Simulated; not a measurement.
Write the native input for the program that does the following.

| Item | Value |
| --- | --- |
| Task | single point |
| Functional | PBE |
| Potentials or basis | built-in PAW |
| Cutoff | 420 eV (not typed: the program's choice for these potentials) |
| k mesh | 8 × 8 × 6 |
| Occupations | fermi-dirac, width 0.05 eV |
| Spin | no spin polarisation |

The system is CuO.

```
Cu O
1.0
     3.42205    0.00000    0.00000
     0.00000    3.42205    0.00000
     0.00000    0.00000    4.26046
Cu O
2 2
Cartesian
  0.0000 1.7110 0.0000
  1.7110 0.0000 2.1302
  0.0000 0.0000 1.0651
  0.0000 0.0000 3.1953
```

Measurements of this composition are mostly on another form, of space group No. 15.

One way to write it, as run:

input.yaml

```yaml
crystal:
  lattice:
    - [3.42205097, 0.0, 0.0]
    - [0.0, 3.42205097, 0.0]
    - [0.0, 0.0, 4.26046148]
  atoms:
    - { symbol: Cu, position: [0.0, 0.5, 0.0] }
    - { symbol: Cu, position: [0.5, 0.0, 0.5] }
    - { symbol: O, position: [0.0, 0.0, 0.25] }
    - { symbol: O, position: [0.0, 0.0, 0.75] }
hamiltonian:
  xc: pbe
  pseudopotentials: { kind: paw }
kpoints:
  mp_grid: { grid: [8, 8, 6] }
scf:
  occupations: { method: fermi_dirac, width: 0.05 }
output:
  forces: true
  stress: true
  eigenvalues: true
```

Potentials or basis: built-in PAW.

The run is started by

```bash
$ dft run input.yaml --threads 2 --pin off --max-ram 5120MiB --backend cpu --events-out ev --progress --plain --runs-dir out
```

It gave:

```json
{
 "Pressure": "-2.8 GPa",
 "Band gap on the k mesh": "none (metal or under the smearing width)"
}
```

Caveat: the pressure holds a Pulay correction of +0.6 GPa for the finite cutoff; the run has no spin polarisation; semilocal functionals often make such compounds metallic where correlation or magnetic order opens a gap, which also shifts bond lengths.

Wall time 0.91 s on 2 threads of AMD EPYC 9R45 96-Core Processor (Zen 5), with other jobs on the host, peak memory 0.39 GiB.
